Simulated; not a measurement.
Free-standing sheet of GeSe2 (a trial structure of the 1T type), relaxed with PBE+D3(BJ):

```yaml
crystal:
  lattice:
    - [3.58792, 0.00000, 0.00000]
    - [-1.79396, 3.10723, 0.00000]
    - [0.00000, 0.00000, 32.00000]
  periodic: [true, true, false]
  atoms:
    - { symbol: Ge, position: [0.00000, 0.00000, 0.50000] }
    - { symbol: Se, position: [0.33333, 0.66667, 0.54749] }
    - { symbol: Se, position: [0.66667, 0.33333, 0.45251] }
```

Method: DFT PBE+D3(BJ), scalar-relativistic, plane waves, PAW. Settings: cutoff 420 eV, Γ-centred mesh 12×12×1 on the computed 3-atom cell, Gaussian smearing of 0.10 eV; no spin polarisation. No periodic images along c.

```
Band gap on the sampled k points : none (metal)
Work function                    : 5.52 eV
```

Question: What does r2SCAN give at the same atoms (12×12×1 mesh, 500 eV)?

Answer: Band gap on the sampled k points 0.12 eV; least direct gap 0.69 eV; ionisation potential from the Kohn-Sham band edge 5.79 eV; electron affinity from the Kohn-Sham band edge 5.67 eV.

Gaps are read on the k points sampled, so a band crossing between them can be missed.

Cost: 2 runs of about 4.5 core-minutes in all, on Intel Xeon Processor @ 2.50GHz (Skylake/Cascade Lake) (shared hosts).